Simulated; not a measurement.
The cell was built from the rocksalt type and relaxed in the same program, and has space group Fm-3m; it needn't be a known or the stable phase.

FeN: DFT, PBE, all-electron LAPW, scalar-relativistic.

Command: `dft run input.yaml --threads 1 --pin off --max-ram 3072MiB --backend cpu --events-out ev --progress --plain --runs-dir out` The run took about 82 s on 1 thread of a shared machine.

```yaml
crystal:
  lattice:
    - [0.0, 2.0148994259, 2.0148994259]
    - [2.0148994259, 0.0, 2.0148994259]
    - [2.0148994259, 2.0148994259, 0.0]
  atoms:
    - { symbol: Fe, position: [0.0, 0.0, 0.0], spin: 3.0 }
    - { symbol: "N", position: [0.5, 0.5, 0.5] }
magnetization:
  spin_polarized: true
kpoints:
  mp_grid: { grid: [14, 14, 14] }
  band_path:
    path:
      - [0.0, 0.0, 0.0]
      - [0.5, 0.0, 0.5]
      - [0.625, 0.25, 0.625]
      - [0.375, 0.375, 0.75]
      - [0.0, 0.0, 0.0]
      - [0.5, 0.5, 0.5]
      - [0.5, 0.25, 0.75]
      - [0.5, 0.0, 0.5]
    npoints: 14
scf:
  occupations: { method: fermi_dirac, width: 0.05 }
hamiltonian:
  xc: pbe
  pseudopotentials: { kind: all_electron, lapw: { basis_error: 0.00025 } }
output:
  forces: true
  stress: true
  eigenvalues: true
  populations: true
  dos: { projected: true, de: 0.2, e_range: [-14, 8] }
```

Output:

```
Fe: projections on atomic orbitals take those of the free atom 1s2 2s2 2p6 3s2 3p6 3d6 4s2, of charge +0.00 (hamiltonian.pseudopotentials.projection_atoms)
N: projections on atomic orbitals take those of the free atom 1s2 2s2 2p3, of charge +0.00 (hamiltonian.pseudopotentials.projection_atoms)
LAPW: plane waves up to 10.883 Å⁻¹, error target 2.5e-4 eV per atom; small_component_spin mean_spin; N in spheres of 0.898 Å, 7 of its electrons in bands, Dirac shells []; Fe in spheres of 1.116 Å, 16 of its electrons in bands, Dirac shells []
Engine: dft
Pseudopotentials: kind: all_electron
Pseudopotential: Fe, LAPW, valence charge 16, Koelling and Harmon's equation, gaussian nucleus
Pseudopotential: N, LAPW, valence charge 7, Koelling and Harmon's equation, gaussian nucleus
Functional definition: PBE
  parameter kappa = 0.804
  parameter beta = 0.06672455060314922
  exchange = pbe_x(kappa = kappa, mu = beta*pi^2/3)
  correlation = pbe_c(beta = beta)
Crystal: 2 atoms, lattice volume = 16.360 Å³
Basis set: ecut = 451.2703239691054 eV, 339 PW (Γ), exchange–correlation at level 2
Bands: 17, of which v1, the nominal top of the filled ones, is band 12 counted from 1 (11 counted from 0)
Symmetry: 48 space group operations
Space group: Fm-3m (ITA 225), of the structure as read, at distance tolerance 2.5e-5 Å
Magnetic group: BNS 225.116 (UNI 1618), of the structure as read, at distance tolerance 2.5e-5 Å
k-points: 104 of 2744
Non-local potential: Fe, projectors of the file, none
Non-local potential: N, projectors of the file, none
Initial density: superposition of atomic densities (chi_scale 0.1, normalization cell, long waves kept (reshape's long-wave potential 0.00 eV rms))
Starting moments: Σ|m| = 3 μB on 1 of 2 sites
Initial wavefunctions: plane waves of lowest kinetic energy (no species holds an atomic orbital)
Functional: x = pbe(κ = 0.804, μ = 0.2195149727645171), c = pbe(β = 0.06672455060314922)
iter 1 solved again at ethr=9.15e-3 eV; its pass at ethr=1.00e-1 eV (dr2=2.10e0 eV) is discarded
SCF iter   1: F=—  HF=-36124.131899 eV  |F-HF|=—  |Δ(HF+E_count)|=         —  Δρ=5.81e-2 (↑5.81e-2 ↓5.40e-2)  dr2=2.10e0  dr2_m=9.07e-3  M=3.022 μB ∫|m|=3.023 μB  β_m=0.30  ethr=9.15e-3  ⟨swp⟩=2.0  Hψ=23704  notcnv=0
Mixer restart at iter 1: flushing history
preconditioner: auto → none  [metal: Δε(μ)=0.005 eV  Ē_g=13.446 eV  σ=0.050 eV  W_gap=0.03  n_scr=8 (ndim 8)  ℏωp=33.1 eV  f_vac=0.000  D(μ)=1.75/eV (n_scr^D=14)  sad-step TF]
SCF iter   2: F=—  HF=-36123.695674 eV  |F-HF|=—  |Δ(HF+E_count)|=   4.36e-1  Δρ=3.12e-2 (↑3.12e-2 ↓2.13e-2)  dr2=3.07e-1  dr2_m=4.04e-2  M=2.607 μB ∫|m|=2.613 μB  β_m=0.31  ethr=9.14e-3  ⟨swp⟩=2.0  Hψ=10610  notcnv=0
SCF iter   3: F=—  HF=-36123.666958 eV  |F-HF|=—  |Δ(HF+E_count)|=   2.87e-2  Δρ=2.19e-2 (↑2.19e-2 ↓1.93e-2)  dr2=4.50e-2  dr2_m=5.24e-2  M=2.452 μB ∫|m|=2.462 μB  β_m=0.32  ethr=1.33e-3  ⟨swp⟩=2.0  Hψ=10790  notcnv=0
SCF iter   4: F=—  HF=-36123.696135 eV  |F-HF|=—  |Δ(HF+E_count)|=   2.92e-2  Δρ=1.62e-2 (↑1.36e-2 ↓1.62e-2)  dr2=1.18e-2  dr2_m=2.97e-2  M=2.372 μB ∫|m|=2.385 μB  β_m=0.35  ethr=1.95e-4  ⟨swp⟩=2.0  Hψ=10140  notcnv=0
SCF iter   5: F=—  HF=-36123.699785 eV  |F-HF|=—  |Δ(HF+E_count)|=   3.65e-3  Δρ=9.31e-3 (↑9.31e-3 ↓5.82e-3)  dr2=1.40e-2  dr2_m=5.73e-3  M=2.334 μB ∫|m|=2.349 μB  β_m=0.65  ethr=5.11e-5  ⟨swp⟩=2.4  Hψ=10927  notcnv=0
iter 6 solved again at ethr=1.27e-6 eV; its pass at ethr=5.11e-5 eV (dr2=2.92e-4 eV) is discarded
SCF iter   6: F=—  HF=-36123.709922 eV  |F-HF|=—  |Δ(HF+E_count)|=         —  Δρ=5.51e-3 (↑5.11e-3 ↓5.51e-3)  dr2=2.92e-4  dr2_m=4.14e-3  M=2.034 μB ∫|m|=2.058 μB  β_m=0.65  ethr=1.27e-6  ⟨swp⟩=2.0  Hψ=17360  notcnv=0
Mixer restart at iter 6: flushing history
the basis was enlarged: its passes take 1.5 MiB over the memory plan, 2 of 2 planned eigensolver slots
SCF iter   7: F=—  HF=-36123.711045 eV  |F-HF|=—  |Δ(HF+E_count)|=   1.12e-3  Δρ=5.01e-3 (↑4.99e-3 ↓5.01e-3)  dr2=7.84e-5  dr2_m=3.72e-3  M=1.969 μB ∫|m|=1.992 μB  β_m=0.13  ethr=1.27e-6  ⟨swp⟩=2.2  Hψ=9840  notcnv=0
SCF iter   8: F=—  HF=-36123.712603 eV  |F-HF|=—  |Δ(HF+E_count)|=   1.56e-3  Δρ=4.93e-3 (↑3.65e-3 ↓4.93e-3)  dr2=6.37e-4  dr2_m=2.67e-3  M=1.873 μB ∫|m|=1.896 μB  β_m=0.12  ethr=3.41e-7  ⟨swp⟩=3.0  Hψ=10865  notcnv=0
SCF iter   9: F=—  HF=-36123.712649 eV  |F-HF|=—  |Δ(HF+E_count)|=   4.57e-5  Δρ=1.27e-3 (↑6.27e-4 ↓1.27e-3)  dr2=1.33e-4  dr2_m=1.11e-4  M=1.778 μB ∫|m|=1.797 μB  β_m=0.35  ethr=3.41e-7  ⟨swp⟩=3.0  Hψ=11264  notcnv=0
SCF iter  10: F=—  HF=-36123.712536 eV  |F-HF|=—  |Δ(HF+E_count)|=   1.13e-4  Δρ=7.39e-4 (↑6.83e-4 ↓7.39e-4)  dr2=1.72e-5  dr2_m=7.06e-5  M=1.779 μB ∫|m|=1.799 μB  β_m=0.58  ethr=3.41e-7  ⟨swp⟩=2.6  Hψ=9954  notcnv=0
SCF iter  11: F=—  HF=-36123.712610 eV  |F-HF|=—  |Δ(HF+E_count)|=   7.43e-5  Δρ=1.45e-4 (↑1.45e-4 ↓9.91e-5)  dr2=3.68e-6  dr2_m=1.13e-6  M=1.756 μB ∫|m|=1.775 μB  β_m=0.79  ethr=7.50e-8  ⟨swp⟩=3.0  Hψ=10455  notcnv=0
SCF iter  12: F=—  HF=-36123.712619 eV  |F-HF|=—  |Δ(HF+E_count)|=   8.36e-6  Δρ=8.61e-5 (↑7.78e-5 ↓8.61e-5)  dr2=2.95e-8  dr2_m=1.00e-6  M=1.756 μB ∫|m|=1.775 μB  β_m=0.87  ethr=1.60e-8  ⟨swp⟩=2.4  Hψ=9910  notcnv=0
SCF iter  13: F=—  HF=-36123.712619 eV  |F-HF|=—  |Δ(HF+E_count)|=   2.47e-8  Δρ=3.54e-5 (↑3.31e-5 ↓3.54e-5)  dr2=3.86e-9  dr2_m=1.75e-7  M=1.753 μB ∫|m|=1.772 μB  β_m=0.93  ethr=1.28e-10  ⟨swp⟩=3.0  Hψ=11325  notcnv=0
SCF iter  14: F=—  HF=-36123.712619 eV  |F-HF|=—  |Δ(HF+E_count)|=   3.69e-8  Δρ=1.10e-5 (↑1.03e-5 ↓1.10e-5)  dr2=1.99e-10  dr2_m=1.69e-8  M=1.753 μB ∫|m|=1.773 μB  β_m=0.89  ethr=1.68e-11  ⟨swp⟩=3.0  Hψ=11209  notcnv=0
SCF iter  15: F=-36123.712619 eV  HF=-36123.712619 eV  |F-HF|=6.18e-10  |Δ(HF+E_count)|=   5.41e-9  Δρ=1.73e-6 (↑1.31e-6 ↓1.73e-6)  dr2=3.96e-10  dr2_m=2.66e-10  M=1.753 μB ∫|m|=1.773 μB  ethr=4.63e-12 (applied; sched 1.00e-12)  ⟨swp⟩=3.0  Hψ=11041  notcnv=0
SCF 1 converged in 15 iterations: F = -36123.712619 eV  dr2 = 3.96e-10
NSCF: frozen V_eff on 99 k-points
SCF converged after 15 iterations
Magnetization: 1.7535 μB (12.3767 up, 10.6233 down)
Absolute magnetization: 1.7733 μB (∫|ρ↑−ρ↓|)
Spin contamination: 0.0133 ħ² per cell (⟨S²⟩ above its minimum at these occupations)
Per-site moments (μB) at R_I (Å): [(1.6322666215485313, 1.1164352213250441), (0.10210333696326579, 0.8984641745506148)]
Free energy (F): -36123.712619 eV
Harris-Foulkes:  -36123.712619 eV  (|F-HF|=6.18e-10)
Internal energy: -36123.690047 eV  (E = F + TS)
E sigma→0 (E₀):  -36123.701333 eV
Entropy (-TS):   -0.022572 eV (-11.286 meV/atom)
Fermi energy:    18.324649 eV
--- Per-component energies (eV) ---
  E_band       = -905.482392
  E_kinetic    = 36596.435690
  E_xc         = -1709.587765
  E_electrostatic = -71010.537972  (all electrons and nuclei)
  E_smearing   = -0.022572  (= −TS)
  E_closure    = 0.000000  (closes the sum)
  E_atoms      = -36106.747130  (free atoms, spherical and without spin; not in F)
  Σ components = -36123.712619   (vs F -36123.712619, Δ=0.00e0)
  Basis errors (estimates in eV, not in F): energy 1.0e-4 per atom: plane waves 8.3e-5 (4.7e-5 summed), levels above the bands 4.4e-129, relativity 6.8e-9, radial functions 1.6e-5, core shells 1.1e-7; eigenvalues (radial functions only) 1.3e-6; not estimated: angular momenta, meshes, grids; target (lapw.basis_error) 2.5e-4; muffin-tin radii N 0.898 Å, Fe 1.116 Å
--- Forces (eV/Å), atoms counted from 1 ---
  atom   1  Fe     0.00000000     0.00000000     0.00000000
  atom   2  N      0.00000000     0.00000000     0.00000000
  max |Σ_I F_I| component: 2.10e-30 eV/Å
--- Stress (GPa, compression-positive) ---
       -0.178052       0.000000       0.000000
        0.000000      -0.178052      -0.000000
        0.000000      -0.000000      -0.178052
  P = ⅓ Tr σ = -0.1781 GPa (-1.781 kbar)
--- Band table (eV; the first three rows and the last of 208) ---
  k-point 0 ↑: bands = ["-359.3691", "-70.3250", "-36.3319", "-36.3319", "-36.3319", "0.0755", "15.1276", "15.1276", "15.1276", "15.9833", "15.9833", "16.7019", "16.7019", "16.7019", "24.7314", "34.9250", "37.5479"]
  k-point 1 ↑: bands = ["-359.3691", "-70.3242", "-36.3384", "-36.3327", "-36.3327", "0.1781", "14.8156", "15.0223", "15.0223", "15.4979", "15.4979", "16.6826", "17.3947", "17.3947", "25.0186", "34.2292", "37.4767"]
  k-point 2 ↑: bands = ["-359.3691", "-70.3220", "-36.3566", "-36.3349", "-36.3349", "0.4785", "13.9586", "14.3562", "14.3562", "15.4832", "15.4832", "16.6954", "18.3666", "18.3666", "25.7018", "32.9739", "37.0907"]
  k-point 103 ↓: bands = ["-359.2871", "-68.4402", "-34.6114", "-34.5943", "-34.5655", "3.2254", "11.9141", "12.4344", "12.8250", "17.9673", "18.4855", "18.7952", "19.2500", "19.9051", "30.2345", "31.1133", "31.3002"]
--- Löwdin populations: 2 sites ---
  site symbol       q [e]    m [muB]
     0     Fe     24.9949     1.6242
     1      N      7.9150     0.1371
  spilling = 0.002729 (of n_electrons = 33.000000)
```

populations.tsv:

```
# site	symbol	l	j	q_up	q_dn
# orbitals = lowdin
# n_electrons = 33.000000
# spilling = 0.002729
# projection_atom_Fe: 1s2 2s2 2p6 3s2 3p6 3d6 4s2
# projection_atom_N: 1s2 2s2 2p3
0	Fe	0_1S	-	0.999992	0.999992
0	Fe	0_2S	-	0.999560	0.999556
0	Fe	0_3S	-	0.988292	0.988330
0	Fe	0_4S	-	0.239968	0.222420
0	Fe	1_2P	-	2.999995	2.999995
0	Fe	1_3P	-	2.998212	2.997874
0	Fe	2_3D	-	4.083570	2.477184
1	N	0_1S	-	0.998965	0.998879
1	N	0_2S	-	0.834851	0.819280
1	N	1_2P	-	2.192224	2.070801
```

Other magnetic orders may lie lower; this is the state that the run reached.
